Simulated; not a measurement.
# Structures of Y₃F: which is lowest?

Plane-wave DFT with scalar-relativistic PAW potentials, cutoff 420 eV, Γ-centred meshes chosen by cell and gap, Gaussian smearing with energies taken to zero width. Every cell was relaxed (cell and atoms) in a run of its own, within the symmetry of its start. Functional: PBE.

Relaxed structures (starts from databases or built by putting these elements on another compound's sites):
A. Fm-3m, 4 atoms in the computed cell, a = 7.673 Å; sites (symmetry × multiplicity) Y -43m × 8 + m-3m × 4, F m-3m × 4; start: built
B. P4/mmm, 4 atoms in the computed cell, a = 5.614 Å, c = 3.480 Å; sites (symmetry × multiplicity) Y 4/mmm × 1 + mmm. × 2, F 4/mmm × 1; start: built

Q: Rank them by energy. Could pressure change the order?

A:
```csv
structure,group,E − E(lowest) (meV/atom),V (Å³/atom),gap on mesh (eV)
B,P4/mmm,0.0,27.42,0.00
A,Fm-3m,365,28.24,0.00
```

B is lowest, 365 meV/atom under A. The lowest is also the densest of these, so pressure wouldn't bring one of the others in at first order. Other structures may lie lower than all of these, and vibrations aren't counted.

Timing: of two timed runs behind this (PBE cell relaxation; inputs of 4 atoms), the shorter took 6.7 s of wall time and the longer 28 s, on one thread of Intel Xeon 6975P-C (Granite Rapids). The hosts were shared with other jobs. The program was a development build.
